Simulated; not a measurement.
Theory: DFT PBE, scalar-relativistic, plane waves, PAW. Settings: cutoff 420 eV, Γ-centred meshes spaced at most about 0.3 Å⁻¹ (2π included), Gaussian smearing. No spin polarisation.

All energies are static (0 K, no zero-point motion).

Task: Which of these relaxed structures of Na₄ICl₃ is the lowest in energy?
A.

```
Na I Cl
1.0
    -3.26464    3.26464    6.34009
     3.26464   -3.26464    6.34009
     3.26464    3.26464   -6.34009
Na I Cl
4 1 3
Direct
  0.59089 0.13800 0.00000
  0.86200 0.86200 0.45290
  0.40911 0.40911 0.54710
  0.13800 0.59089 0.00000
  0.00000 0.00000 0.00000
  0.75000 0.25000 0.50000
  0.50000 0.50000 0.00000
  0.25000 0.75000 0.50000
```

B.

```
Na I Cl
1.0
     4.24129    0.00000    0.00000
     0.00000    4.24129    0.00000
     0.00000    0.00000   11.80140
Na I Cl
4 1 3
Direct
  0.00000 0.00000 0.23182
  0.50000 0.50000 0.00000
  0.00000 0.00000 0.76818
  0.50000 0.50000 0.50000
  0.00000 0.00000 0.50000
  0.50000 0.50000 0.23862
  0.00000 0.00000 0.00000
  0.50000 0.50000 0.76138
```

Result: B. The other, A, lies 29 meV/atom higher. Forms: B P4/mmm; A I-42m. Counting Cl or I atoms around Na (for each partner element, those within 1.25 times its shortest distance or 1.15 times the sum of covalent radii, where it is the nearest in units of that sum or under 1.3; a plus sign parts groups by distance over the sum of covalent radii; a slash parts the counts of unlike sites): B has Na 4+2/6; A has Na 4. Both come from invented guesses. The lowest form computed isn't among them: it has I and Cl ordered on rock salt sites, space group Cmmm (No. 65), 26.1 Å³/atom and lies 7 meV/atom below the best shown.

These runs have no spin–orbit coupling, which can matter for I. Cells relaxed within their symmetry can be saddle points. Some types were kept out of the candidates beforehand, so the set may lack a known form.
